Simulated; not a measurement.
CdSe built on the rocksalt prototype, relaxed with r2SCAN, was run in a plane-wave code under altered settings. All numbers are computed, without spin polarisation but where a row says otherwise.

```
CELL_PARAMETERS angstrom
0.00000 2.84295 2.84295
2.84295 0.00000 2.84295
2.84295 2.84295 0.00000
ATOMIC_POSITIONS crystal
Cd 0.00000 0.00000 0.00000
Se 0.50000 0.50000 0.50000
```

The base run's other keys:
```yaml
kpoints:
  mp_grid: { grid: [4, 4, 4] }
hamiltonian:
  xc: hse06
scf:
  occupations: { method: fermi_dirac, width: 0.02 }
  n_extra_bands: 4
```

It takes 23 iterations with 893 plane waves at 420 eV and 8 k points, and leaves a mean stress of +0.50 GPa. The gap over this mesh is 0.392 eV. It ran on 4 threads of Arm Neoverse N1, with other jobs on the host.

Outcomes, with energy and stress as changes against the base:

| setting | outcome | ΔF (meV/atom) | Δ mean stress (GPa) | gap on the mesh (eV) | iterations | wall time |
| --- | --- | --- | --- | --- | --- | --- |
| PBE hybrid, exx coeff 0.05, omega 0.3 1/Å | converged, warned | – | +1.3 | none | 15 | 9.5 s |
| hamiltonian.xc: cam_b3lyp | converged | – | +0.6 | 2.737 | 27 | 14 s |
| PBE hybrid, exx coeff 0.75, omega 0.2078 1/Å | converged | – | -2.6 | 2.530 | 28 | 13 s |
| scf.n_extra_bands: 0 | refused | – | – | – | – | 1.4 s |

A dash marks a value that wasn't obtained or can't be compared. Stress is positive in compression. The base took 11 s.

- PBE hybrid, exx coeff 0.05, omega 0.3 1/Å. That is 5 % exact exchange, screened with ω = 0.3 1/Å, against HSE06's 25 % screened at 0.208 1/Å. The mean stress moves by +1.3 GPa and the gap on the mesh by -0.665 eV (no gap is left). Totals of different functionals aren't comparable. Warned: filled band counts differ across k points.
- hamiltonian.xc: cam_b3lyp. The mean stress moves by +0.6 GPa and the gap on the mesh by +2.345 eV (to 2.737). It's another functional on the same cell, so totals aren't comparable.
- PBE hybrid, exx coeff 0.75, omega 0.2078 1/Å. That is 75 % exact exchange, screened with ω = 0.2078 1/Å, against HSE06's 25 % screened at 0.208 1/Å. The mean stress moves by -2.6 GPa and the gap on the mesh by +2.138 eV (to 2.530). Totals of different functionals aren't comparable.
- scf.n_extra_bands: 0. The input is refused before any iteration. Error: inconsistent input (scf.n_extra_bands, scf.occupations.method): n_bands = 18 leaves no empty band above the 18 bands per channel that the deck's 36 electrons occupy, and the occupations search for the Fermi level (a smearing at a finite width, or tetrahedra) […]

The runs are scalar-relativistic, without spin-orbit coupling.

The stress of a hybrid is loosely converged in these runs.

The meshes of the hybrids are coarse, so their gaps aren't converged to the digits shown.
